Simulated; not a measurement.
Level of theory: DFT PBE, scalar-relativistic, plane waves, PAW. Settings of the last relaxation (6-atom cell): 420 eV, 8×8×8 k points, Gaussian smearing of 0.10 eV, collinear spin.

The zero of energy is the elements' standard structures at the same level; no fitted shifts are applied.

Task: Find a candidate cubic metal with formula GdSe2, with a formation energy near −0.31 eV/atom, about 24 Å³ per atom and a net moment near 2.5 μB per atom, in a cell of 6 atoms.

Result: GdSe2, space group Fd-3m (No. 227). Gd has 12 Se at 3.46 Å and 4 Gd at 3.61 Å; Se is surrounded by 6 Se at 2.95 Å and 6 Gd at 3.46 Å.

```xyz
6
Lattice="0.0000 4.1709 4.1709 4.1709 0.0000 4.1709 4.1709 4.1709 0.0000" Properties=species:S:1:pos:R:3 pbc="T T T"
Gd    4.1709    4.1709    4.1709
Gd    6.2563    6.2563    6.2563
Se    1.0427    1.0427    1.0427
Se    1.0427    3.1281    3.1281
Se    3.1281    3.1281    1.0427
Se    3.1281    1.0427    3.1281
```

* Volume per atom: 24.19 Å³
* Density: 7.21 g/cm³
* Energy over the elements: −0.31 eV/atom
* Gap on the 8×8×8 mesh of the 6-atom cell: 0 eV (a metal)
* Net moment per atom: 2.50 μB
* Moment by site: Gd 7.3 (×2) μB

The cell was found from a structure generator's guess, not taken from experiment. The answer needn't be unique; the calculation gave this one.

In such compounds of Gd a zero gap at this level may well be an artefact, since no Hubbard U is applied. The reference form of Se is held partly by dispersion forces, which this level lacks. The magnetic state reached may not be the lowest. Symmetry constrained the relaxation, so the result can be a saddle point. Site moments count only spheres around the atoms; the net moment includes the space between them.

Wall time of the runs with 6 atoms in the input, where recorded: PBE single point, 26 s; PBE cell relaxation (2 runs), 58 s to 3.3 min each. They ran on one thread of Arm Neoverse V2. Launch command: `dft run input.yaml --threads 1 --pin off --max-ram 2048MiB --backend cpu --events-out ev --progress --plain --runs-dir out`. The times give a sense of scale, and aren't a controlled comparison. The hosts were shared with other jobs. The program was a development build.
